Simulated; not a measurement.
Theory: DFT PBE, scalar-relativistic, plane waves, PAW. Settings: cutoff 420 eV, Γ-centred meshes spaced at most about 0.3 Å⁻¹ (2π included), Gaussian smearing. No spin polarisation in the final relaxations.

Temperature and zero-point effects are left out.

Two relaxed structures of SnGe₂Se₃:

A.

```cif
data_structure
_symmetry_space_group_name_H-M 'Cm'
_symmetry_Int_Tables_number 8
_cell_length_a 7.4147
_cell_length_b 4.0703
_cell_length_c 10.0486
_cell_angle_alpha 90.000
_cell_angle_beta 91.836
_cell_angle_gamma 90.000
_cell_volume 303.11
loop_
_atom_site_label
_atom_site_type_symbol
_atom_site_symmetry_multiplicity
_atom_site_Wyckoff_symbol
_atom_site_fract_x
_atom_site_fract_y
_atom_site_fract_z
_atom_site_occupancy
Sn1 Sn 2 a 0.00990 0.00000 0.99551 1
Ge1 Ge 2 a 0.19365 0.50000 0.33680 1
Ge2 Ge 2 a 0.35966 0.00000 0.65439 1
Se1 Se 2 a 0.47833 0.50000 0.50444 1
Se2 Se 2 a 0.14399 0.50000 0.82331 1
Se3 Se 2 a 0.31029 0.00000 0.18555 1
```

B.

```cif
data_structure
_symmetry_space_group_name_H-M 'I4/mmm'
_symmetry_Int_Tables_number 139
_cell_length_a 4.1126
_cell_length_b 4.1126
_cell_length_c 17.4460
_cell_angle_alpha 90.000
_cell_angle_beta 90.000
_cell_angle_gamma 90.000
_cell_volume 295.08
loop_
_atom_site_label
_atom_site_type_symbol
_atom_site_symmetry_multiplicity
_atom_site_Wyckoff_symbol
_atom_site_fract_x
_atom_site_fract_y
_atom_site_fract_z
_atom_site_occupancy
Sn1 Sn 2 b 0.50000 0.50000 0.00000 1
Ge1 Ge 4 e 0.50000 0.50000 0.32918 1
Se1 Se 4 e 0.50000 0.50000 0.17282 1
Se2 Se 2 a 0.00000 0.00000 0.00000 1
```

Question: Which is lower in energy, and by how much?

Answer: A is lower, by 25 meV/atom. A has Sn and Ge ordered on rock salt sites, space group Cm (No. 8), 25.3 Å³/atom and a gap of 0.29 eV on its mesh; B has Sn and Ge ordered on rock salt sites, space group I4/mmm (No. 139), 24.6 Å³/atom and a gap of 0.14 eV. In A, around Sn lie 3 Se at 2.87–2.89 Å and 3 Se at 3.17–3.19 Å; Ge on its first site is surrounded by 3 Se at 2.66–2.70 Å and 3 Se at 3.11–3.18 Å; Se on its first site is surrounded by 3 Ge at 2.66–2.70 Å and 3 Ge at 3.11–3.16 Å; 3 more sites not described. In B, around Sn lie 6 Se at 2.91–3.01 Å; Ge has 1 Se at 2.73 Å and 5 Se at 2.91–2.98 Å; Se on a site of symmetry 4mm has 1 Ge at 2.73 Å, 4 Ge at 2.91 Å and 1 Sn at 3.01 Å; 1 more site not described. Both come from invented guesses.

Kohn–Sham gaps at this level usually fall short of measured ones. Cells relaxed within their symmetry can be saddle points.

Timing: of two of the runs behind this (PBE cell relaxation; inputs of 6 atoms), the shorter needed 2.3 min of wall time and the longer 2.7 min, on one thread of Intel Xeon 6975P-C (Granite Rapids). Launch command: `dft run input.yaml --threads 1 --pin off --max-ram 2560MiB --backend cpu --events-out ev --progress --plain --runs-dir out`. The hosts were shared, and the program was a development build.
